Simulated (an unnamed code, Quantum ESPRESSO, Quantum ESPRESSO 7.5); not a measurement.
## Gate doping of black phosphorene, 1 layer

Wanted: induced charge and band edges of black phosphorene, 1 layer beside a charged plate.

Method: plane-wave DFT, PBE, GBRV ultrasoft pseudopotentials (geometry by the unnamed code with PAW datasets; geometry under PBE), in Quantum ESPRESSO 7.5.

### 1. Set-up

The cell holds 4 atoms: 4 P. Its edges and angles: a = 4.620 Å, b = 3.300 Å, c = 24.240 Å, α = 90.0°, β = 90.0°, γ = 90.0°. It derives from P. Vacuum lies along c.

### 2. Geometry from the unnamed code

The geometry comes first, from a plane-wave PAW code, so that the later runs on this slab share one structure.

File input.yaml:

```yaml
crystal:
  lattice:
    - [4.62, 0.0, 0.0]
    - [0.0, 3.3, 0.0]
    - [0.0, 0.0, 24.24]
  atoms:
    - { symbol: P, position: [0.09, 0.0, 0.4537953795] }
    - { symbol: P, position: [0.41, 0.5, 0.4579207921] }
    - { symbol: P, position: [0.91, 0.0, 0.5462046205] }
    - { symbol: P, position: [0.59, 0.5, 0.5420792079] }
kpoints:
  mp_grid: { grid: [8, 8, 1] }
hamiltonian:
  xc: pbe
scf:
  occupations: { method: fermi_dirac, width: 0.05 }
  convergence: { dr2_threshold: 1.0e-08 }
efield:
  axis: 3
  dipole_correction: true
  ramp_position: 0.97
  ramp_width: 0.04
relax:
  f_tol: 0.01
  cell: { fix: [c, alpha, beta] }
output:
  write_potential: true
  write_density: true
  volumetric_format: npy
```

Command:

```
$ dft run input.yaml --threads 4 --pin off --max-ram 8192MiB --backend cpu --events-out ev --progress --plain --runs-dir out
```

Numbers of over 12 decimals in the logs are rounded to 6 here.

The log of the run:

```text
Warning: relax.cell: scf.convergence.dr2_threshold = 1e-8 eV is looser than the 4e-10 eV advised for a relaxation that steers and ends on the stress (1e-10 eV for each atom of the cell: 4). What an SCF threshold leaves in a stress goes as its square root, and in the free energy as the threshold itself, and one threshold admits the most on a small cell: [figures from the program's tests cut] Set scf.convergence.dr2_threshold to 4e-10 eV or tighter. The threshold is an SCF's pass mark: one that does not reach it within its budget of iterations ends unconverged, or closes short of it on a stop that the run arms, and scf.convergence.dr2_threshold's page says what that costs each kind of run
Engine: dft, aarch64-unknown-linux-gnu
Pseudopotentials: kind: paw
Pseudopotential: P, paw, valence charge 5, recommended cutoff 420 eV (normal), P.paw
Functional definition: PBE
  parameter kappa = 0.804
  parameter beta = 0.066725
  exchange = pbe_x(kappa = kappa, mu = beta*pi^2/3)
  correlation = pbe_c(beta = beta)
Crystal: 4 atoms, lattice volume = 369.563 Å³
Basis set: ecut = 420 eV, 7301 PW (Γ), exchange–correlation on 64×48×360 points (8 copies of the dense FFT grid, shifted against one another)
Bands: 14, of which v1, the nominal top of the filled ones, is band 10 counted from 1 (9 counted from 0)
Symmetry: 2 space group operations
k-points: 25 of 64 (time reversal used)
Non-local potential: P, projectors of the file, l = 0: 2, l = 1: 2, l = 2: 2
PAW form: soft (Blöchl's): semilocal exchange-correlation on the pseudo side does not see the compensation charge
PAW one-centre angular grid: P, 110 points (default); XC on 64 Gauss nodes
Initial density: superposition of atomic densities (neutral atoms: chi_scale 0, normalization atom), corrected by the library's trained network
Initial wavefunctions: pseudopotential atomic-orbital guess
Functional: x = pbe(κ = 0.804, μ = 0.219515), c = pbe(β = 0.066725)
SCF iter   1: F=—  HF=-3022.553819 eV  |F-HF|=—  |Δ(HF+E_count)|=         —  Δρ=1.23e-3  dr2=8.91e-3  ethr=1.77e-3  p=-0.000 e·Å  D=-3.10e-7 V/Å  ΔV_dip=0.00 eV  dr2_dipole=1.78e-9  V_vac-E_F(+/−)=4.48/4.48 eV  ⟨swp⟩=10.7  Hψ=3179  notcnv=0
efield: sawtooth ramp at fractional position 0.9700 (set: `efield.ramp_position`, or a place that a band, a saddle search or an elastic batch's reference lends), width 0.0400; the density the first Hamiltonian is built on has a dipole p = -0.000 e·Å; the dipole correction subtracts the counter field D = -3.10e-7 V/Å, which shifts the + side's vacuum level by +0.00 eV against the − side's; the planar-averaged density in the ramp window peaks in size at 3.1e-7 e/Å³
preconditioner: auto → Resta (q_TF=auto, 1.678 Å⁻¹)  ε∞=2.0  [insulator: Δε(μ)=0.636 eV  Ē_g=8.704 eV  σ=0.050 eV  W_gap=1.00  n_scr=26 (ndim 8)  ℏωp=8.6 eV  f_vac=0.727  D(μ)=0.00/eV (n_scr^D=0)  ε∞_Penn≈2.0  vacuum switching on, ρ_ref=5.5e-3 e/Å³]
SCF iter   2: F=—  HF=-3022.552491 eV  |F-HF|=—  |Δ(HF+E_count)|=   1.33e-3  Δρ=5.28e-4  dr2=7.97e-4  ethr=4.45e-5  p=0.000 e·Å  D=1.10e-5 V/Å  ΔV_dip=-0.00 eV  dr2_dipole=9.07e-9  V_vac-E_F(+/−)=4.57/4.57 eV  ⟨swp⟩=2.4  Hψ=849  notcnv=0
SCF iter   3: F=—  HF=-3022.552566 eV  |F-HF|=—  |Δ(HF+E_count)|=   7.52e-5  Δρ=2.16e-4  dr2=1.43e-4  ethr=3.98e-6  p=-0.000 e·Å  D=-2.03e-5 V/Å  ΔV_dip=0.00 eV  dr2_dipole=3.98e-8  V_vac-E_F(+/−)=4.60/4.60 eV  ⟨swp⟩=2.7  Hψ=571  notcnv=0
SCF iter   4: F=—  HF=-3022.552642 eV  |F-HF|=—  |Δ(HF+E_count)|=   7.54e-5  Δρ=4.11e-5  dr2=8.78e-6  ethr=7.13e-7  p=0.000 e·Å  D=6.93e-5 V/Å  ΔV_dip=-0.00 eV  dr2_dipole=4.39e-7  V_vac-E_F(+/−)=4.62/4.62 eV  ⟨swp⟩=2.2  Hψ=550  notcnv=0
SCF iter   5: F=—  HF=-3022.552689 eV  |F-HF|=—  |Δ(HF+E_count)|=   4.72e-5  Δρ=2.16e-5  dr2=1.19e-5  ethr=4.39e-8  p=-0.000 e·Å  D=-1.55e-4 V/Å  ΔV_dip=0.00 eV  dr2_dipole=2.13e-6  V_vac-E_F(+/−)=4.62/4.62 eV  ⟨swp⟩=3.1  Hψ=666  notcnv=0
SCF iter   6: F=—  HF=-3022.552688 eV  |F-HF|=—  |Δ(HF+E_count)|=   1.11e-6  Δρ=1.01e-5  dr2=1.74e-6  ethr=4.39e-8  p=0.000 e·Å  D=5.73e-5 V/Å  ΔV_dip=-0.00 eV  dr2_dipole=2.88e-7  V_vac-E_F(+/−)=4.62/4.62 eV  ⟨swp⟩=2.0  Hψ=428  notcnv=0
SCF iter   7: F=—  HF=-3022.552688 eV  |F-HF|=—  |Δ(HF+E_count)|=   1.99e-8  Δρ=3.32e-6  dr2=6.18e-8  ethr=8.71e-9  p=0.000 e·Å  D=4.39e-6 V/Å  ΔV_dip=-0.00 eV  dr2_dipole=1.53e-9  V_vac-E_F(+/−)=4.62/4.62 eV  ⟨swp⟩=2.1  Hψ=435  notcnv=0
SCF iter   8: F=-3022.552688 eV  HF=-3022.552688 eV  |F-HF|=3.23e-9  |Δ(HF+E_count)|=   5.09e-8  Δρ=8.16e-7  dr2=3.70e-9  ethr=5.00e-11  p=0.000 e·Å  D=1.11e-6 V/Å  ΔV_dip=-0.00 eV  dr2_dipole=1.83e-10  V_vac-E_F(+/−)=4.62/4.62 eV  ⟨swp⟩=10.8  Hψ=2612  notcnv=0
SCF 1 converged in 8 iterations: F = -3022.552688 eV  dr2 = 3.70e-9
  greatest PAW one-centre occupation: 0.815 electrons in one spin orbital (limit 2), on the P atom at site 2 (counted from 0), in its partial waves of l = 0
relax step   1: F+E_penalty+E_count = -3022.55268796 eV  Δ(F+E_penalty+E_count) = +0.000e0 eV  max|allowed force component| = 1.017e0 eV/Å  Δτ_max = 0.0000 Å  P = -0.057 GPa  Ω = 369.563 Å³  fix = [c, alpha, beta]  reactions: c -0.254 GPa; beta +0.073 GPa/rad  (8 SCF iters, accepted)
Crystal: 4 atoms, lattice volume = 371.494 Å³
Basis set: ecut = 420 eV, 7337 PW (Γ), exchange–correlation on 64×48×360 points (8 copies of the dense FFT grid, shifted against one another)
Initial density: handed on by an earlier stage of this run
Initial wavefunctions: those handed on with the density
iter 1 solved again at ethr=4.24e-4 eV; its pass at ethr=3.10e-3 eV (dr2=8.47e-2 eV) is discarded
SCF iter   1: F=—  HF=-3022.591942 eV  |F-HF|=—  |Δ(HF+E_count)|=         —  Δρ=4.48e-3  dr2=8.39e-2  ethr=4.24e-4  p=0.000 e·Å  D=1.20e-6 V/Å  ΔV_dip=-0.00 eV  dr2_dipole=7.52e-11  V_vac-E_F(+/−)=4.63/4.63 eV  ⟨swp⟩=1.7  Hψ=3619  notcnv=0
efield: sawtooth ramp at fractional position 0.9700 (set: `efield.ramp_position`, or a place that a band, a saddle search or an elastic batch's reference lends), width 0.0400; the density the first Hamiltonian is built on has a dipole p = 0.000 e·Å; the dipole correction subtracts the counter field D = 1.20e-6 V/Å, which shifts the + side's vacuum level by -0.00 eV against the − side's; the planar-averaged density in the ramp window peaks in size at 2.0e-7 e/Å³
preconditioner: auto → Resta (q_TF=auto, 1.677 Å⁻¹)  ε∞=2.0  [insulator: Δε(μ)=0.712 eV  Ē_g=8.729 eV  σ=0.050 eV  W_gap=1.00  n_scr=26 (ndim 8)  ℏωp=8.6 eV  f_vac=0.724  D(μ)=0.00/eV (n_scr^D=0)  ε∞_Penn≈2.0  vacuum switching on, ρ_ref=5.5e-3 e/Å³]
[...]
SCF iter   6: F=—  HF=-3022.650583 eV  |F-HF|=—  |Δ(HF+E_count)|=   5.30e-5  Δρ=5.25e-6  dr2=2.57e-7  ethr=6.92e-9  p=0.000 e·Å  D=1.16e-5 V/Å  ΔV_dip=-0.00 eV  dr2_dipole=1.10e-8  V_vac-E_F(+/−)=4.59/4.59 eV  ⟨swp⟩=2.6  Hψ=641  notcnv=0
SCF iter   7: F=—  HF=-3022.650583 eV  |F-HF|=—  |Δ(HF+E_count)|=   2.07e-8  Δρ=2.38e-6  dr2=1.34e-7  ethr=1.28e-9  p=-0.000 e·Å  D=-1.70e-5 V/Å  ΔV_dip=0.00 eV  dr2_dipole=2.42e-8  V_vac-E_F(+/−)=4.59/4.59 eV  ⟨swp⟩=2.0  Hψ=533  notcnv=0
SCF iter   8: F=—  HF=-3022.650583 eV  |F-HF|=—  |Δ(HF+E_count)|=   1.12e-8  Δρ=1.25e-6  dr2=1.14e-8  ethr=6.68e-10  p=0.000 e·Å  D=4.02e-6 V/Å  ΔV_dip=-0.00 eV  dr2_dipole=1.39e-9  V_vac-E_F(+/−)=4.59/4.59 eV  ⟨swp⟩=2.0  Hψ=416  notcnv=0
SCF iter   9: F=-3022.650583 eV  HF=-3022.650583 eV  |F-HF|=2.46e-10  |Δ(HF+E_count)|=   3.20e-9  Δρ=3.58e-7  dr2=6.02e-10  ethr=5.00e-11  p=0.000 e·Å  D=8.05e-7 V/Å  ΔV_dip=-0.00 eV  dr2_dipole=4.53e-11  V_vac-E_F(+/−)=4.59/4.59 eV  ⟨swp⟩=10.2  Hψ=2470  notcnv=0
SCF 3 converged in 9 iterations: F = -3022.650583 eV  dr2 = 6.02e-10
  greatest PAW one-centre occupation: 0.810 electrons in one spin orbital (limit 2), on the P atom at site 2 (counted from 0), in its partial waves of l = 0
relax step   3: F+E_penalty+E_count = -3022.65058344 eV  Δ(F+E_penalty+E_count) = -8.587e-2 eV  max|allowed force component| = 1.350e-1 eV/Å  Δτ_max = 0.0768 Å  P = +0.004 GPa  Ω = 370.304 Å³  energy of the carried Pulay correction = -1.997e-5 eV  fix = [c, alpha, beta]  reactions: c -0.033 GPa; beta -0.145 GPa/rad  (9 SCF iters, accepted)
[...]
relax step   4: F+E_penalty+E_count = -3022.65448649 eV  Δ(F+E_penalty+E_count) = -3.903e-3 eV  max|allowed force component| = 5.778e-3 eV/Å  Δτ_max = 0.0174 Å  P = +0.004 GPa  Ω = 370.502 Å³  energy of the carried Pulay correction = -2.529e-5 eV  fix = [c, alpha, beta]  reactions: c +0.002 GPa; beta +0.002 GPa/rad  (7 SCF iters, accepted)
Initial wavefunctions: pseudopotential atomic-orbital guess (no wavefunctions were taken with the density)
iter 1 solved again at ethr=1.28e-6 eV; its pass at ethr=3.10e-3 eV (dr2=2.56e-4 eV) is discarded
SCF iter   1: F=—  HF=-3022.654465 eV  |F-HF|=—  |Δ(HF+E_count)|=         —  Δρ=1.36e-6  dr2=1.08e-9  ethr=1.28e-6  p=0.000 e·Å  D=2.02e-7 V/Å  ΔV_dip=-0.00 eV  dr2_dipole=3.25e-12  V_vac-E_F(+/−)=4.59/4.59 eV  ⟨swp⟩=3.7  Hψ=4288  notcnv=0
efield: sawtooth ramp at fractional position 0.9700 (set: `efield.ramp_position`, or a place that a band, a saddle search or an elastic batch's reference lends), width 0.0400; the density the first Hamiltonian is built on has a dipole p = 0.000 e·Å; the dipole correction subtracts the counter field D = 2.02e-7 V/Å, which shifts the + side's vacuum level by -0.00 eV against the − side's; the planar-averaged density in the ramp window peaks in size at 9.9e-8 e/Å³
eigensolver tolerance schedule: the retry pair's looser diagonalisation over-reported the residual by 236208.93 of it (diagonalisation noise at an unbounded share of the residual, at the tolerance the schedule requests for it); recorded, not acted on — ethr = c·dr2/N_el stays at c = 1.0e-1
SCF iter   2: F=—  HF=-3022.654513 eV  |F-HF|=—  |Δ(HF+E_count)|=   4.81e-5  Δρ=7.56e-7  dr2=4.60e-10  ethr=5.41e-12  p=-0.000 e·Å  D=-2.67e-7 V/Å  ΔV_dip=0.00 eV  dr2_dipole=7.38e-12  V_vac-E_F(+/−)=4.59/4.59 eV  ⟨swp⟩=15.3  Hψ=3496  notcnv=0
SCF iter   3: F=-3022.654514 eV  HF=-3022.654514 eV  |F-HF|=4.80e-7  |Δ(HF+E_count)|=   1.12e-6  Δρ=3.34e-7  dr2=1.73e-10  ethr=2.30e-12  p=0.000 e·Å  D=5.43e-7 V/Å  ΔV_dip=-0.00 eV  dr2_dipole=1.92e-11  V_vac-E_F(+/−)=4.59/4.59 eV  ⟨swp⟩=6.4  Hψ=2235  notcnv=0
SCF 5 converged in 3 iterations: F = -3022.654514 eV  dr2 = 1.73e-10
relax step   5: F+E_penalty+E_count = -3022.65451424 eV  Δ(F+E_penalty+E_count) = -2.775e-5 eV  max|allowed force component| = 5.773e-3 eV/Å  Δτ_max = 0.0000 Å  P = +0.004 GPa  Ω = 370.502 Å³  fix = [c, alpha, beta]  reactions: c +0.002 GPa; beta +0.002 GPa/rad  stress off target by 9.18e-3 GPa on what of the cell is left free  SCF on the basis re-selected at this cell (its energy is not comparable with the rows above)  (3 SCF iters)
basis re-selected at this cell: Δ(F+E_penalty+E_count) = -2.775e-5 eV, ΔP = +0.000 GPa vs the last step (what re-selecting the basis moved, of the pressure what is left beyond the Pulay correction that the steps carried, after the strain that the cell walked since its last selection, with what the two solves' SCF thresholds leave and, on support functions, any second-order correction that the steps lacked; it is no m [...]
WARN: The input density's exchange-correlation potential varies sharply where the density is thin. Do not read a vacuum level from v_tot or v_xc, or from such a field of the output density. On a cell that repeats whose density bears no net charge and no dipole along the vacuum's axis use v_es (v_loc + v_h of the components); under efield.dipole_correction with no amplitude use v_es + v_field, which holds any external [...]
SCF converged after 3 iterations
Free energy (F): -3022.654514 eV
Harris-Foulkes:  -3022.654514 eV  (|F-HF|=4.80e-7)
Internal energy: -3022.654509 eV  (E = F + TS)
E sigma→0 (E₀):  -3022.654512 eV
Entropy (-TS):   -0.000005 eV (-0.001 meV/atom)
Fermi energy:    -2.093806 eV
Dipole field:    D = -0.000004 V/Å  (p = -0.000008 e·Å, saw-weighted, corrected)
Work function:   Φ+ = 4.5874 eV   Φ− = 4.5873 eV
Levels:          The Fermi level and band energies are counted from a zero that moves with the ramp; work functions are not
--- Per-component energies (eV) ---
  E_band       = -173.512206
  E_kinetic    = 278.566693
  E_local      = -6841.782466  (includes V_loc(G=0)·N_el)
  E_nonlocal   = 135.534817
  E_hartree    = 3262.445363
  E_xc         = -244.210519
  E_vxc        = -240.625675  (∫ρ·V_xc dr)
  E_paw        = -2277.292803  (= ΣΔE_a)
  E_vpaw       = -30.096413  (= ΣTr[D̂ρ^β])
  E_aug_tail   = 0.000013  (compensation charges beyond the density's cutoff)
  E_efield     = 0.000000  (sawtooth field / dipole correction)
  E_vefield    = 0.000018  (∫n·V_field dr)
  E_ewald      = 2664.084394
  E_smearing   = -0.000005  (= −TS)
  E_closure    = -0.000000  (closes the sum)
  Σ components = -3022.654514   (vs F -3022.654514, Δ=0.00e0)
--- Forces (eV/Å), atoms counted from 1 ---
  atom   1  P     -0.00319799     0.00000000    -0.00130981
  atom   2  P      0.00577188     0.00000000    -0.00074960
  atom   3  P      0.00319890     0.00000000     0.00131057
  atom   4  P     -0.00577284     0.00000000     0.00075032
  max |Σ_I F_I| component: 1.48e-6 eV/Å
--- Stress (GPa, compression-positive) ---
        0.002406       0.000000      -0.002343
        0.000000       0.009182       0.000000
       -0.002343       0.000000       0.001860
  P = ⅓ Tr σ = 0.0045 GPa (0.045 kbar)
--- Band table (eV; the first three rows and the last of 25) ---
  k-point 0: bands = [... 6 lower, -5.8664, -4.2956, -4.1986, -2.5558, -1.6553, -0.9201, 0.0955, 0.7404]
  k-point 1: bands = [... 6 lower, -6.7812, -5.1778, -4.1340, -2.6063, -1.4831, -0.1486, 0.5134, 1.3369]
  k-point 2: bands = [... 6 lower, -6.3982, -5.6533, -4.1458, -2.9680, -1.2790, -0.9978, 0.8108, 0.9423]
  k-point 24: bands = [... 6 lower, -7.0985, -7.0979, -3.6541, -3.6529, -0.1831, -0.1810, 1.2450, 1.2456]
--- Relaxed structure (4 steps of the walk, 4 accepted, 1 SCFs on fresh bases) ---
  F+E_penalty+E_count = -3022.65451424 eV   max|allowed force component| = 5.773e-3 eV/Å   (the final SCF, on the basis selected at the relaxed cell)
  cell:  # Å, volume = 370.5018 Å³
    - [4.628423, -1.3022220763868485e-18, 0]
    - [-9.30158625990606e-19, 3.302362, 0]
    - [0, 0, 24.24]
  atoms:
    - { symbol: P, position: [0.088994, 1.5634679542970257e-19, 0.456546] }
    - { symbol: P, position: [0.410907, 0.5, 0.456544] }
    - { symbol: P, position: [0.911006, -1.5634303408509707e-19, 0.543454] }
    - { symbol: P, position: [0.589093, 0.5, 0.543456] }
```

It took 12 s on 4 threads of Arm Neoverse V2, shared host; peak memory 0.59 GiB; 48 s of CPU time.

Step by step:

| step | energy less that of the first step (eV) | largest force component (eV/Å) | pressure (GPa) | volume (Å³) |
| --- | --- | --- | --- | --- |
| 1 | 0.0000 | 1.0166 | -0.06 | 369.56 |
| 2 | -0.0120 | 0.5655 | -0.03 | 371.49 |
| 3 | -0.0979 | 0.1350 | 0.00 | 370.30 |
| 4 | -0.1018 | 0.0058 | 0.00 | 370.50 |
| 5* | -0.1018 | 0.0058 | 0.00 | 370.50 |

Relaxation steps marked * repeat the geometry before them on a plane-wave basis chosen anew for their cell, so energy and pressure can jump there.

| cell as run | before | after | change |
| --- | --- | --- | --- |
| a (Å) | 4.620 | 4.628 | +0.2 % |
| b (Å) | 3.300 | 3.302 | +0.1 % |

The atoms that moved most (Å, along periodic axes as changes of fractional coordinates times the final cell, across vacuum about the mean position):

| atom | dx | dy | dz | length |
| --- | --- | --- | --- | --- |
| P1 | -0.005 | 0.000 | 0.067 | 0.067 |
| P3 | 0.005 | 0.000 | -0.067 | 0.067 |
| P2 | 0.004 | 0.000 | -0.033 | 0.034 |
| P4 | -0.004 | 0.000 | 0.033 | 0.034 |

The relaxed structure:

```xyz
4
Lattice="4.6284 0.0000 0.0000 0.0000 3.3024 0.0000 0.0000 0.0000 24.2400" Properties=species:S:1:pos:R:3
P     0.4119    0.0000   11.0667
P     1.9019    1.6512   11.0666
P     4.2165    0.0000   13.1733
P     2.7266    1.6512   13.1734
```

Read from the output:

- free energy: -3022.6545 eV
- Fermi energy: -2.094 eV
- gap by band count: 0.9005 eV
- symmetry operations: 2
- dipole along the normal: -7.75e-6 e·Å
- vacuum level at the upper face over a Fermi level inside the gap: 4.587 eV
- vacuum level at the lower face over a Fermi level inside the gap: 4.587 eV

[end of part 1 of 8]

[Logs are printed without paths, hosts, clocks, repeated set-up lines and the standing remarks that a program may print on its own settings, such as how far it seeks lower states.]

[Hosts, paths, dates, database ids (printed as entryN), source tags and the programs' standing remarks are cut or masked in the printed files.]

[Maps of the electrostatic potential energy from the unnamed code leave out the sawtooth potential of an applied field or a dipole correction, so their vacuum need not be flat; planar profiles and work functions include it.]
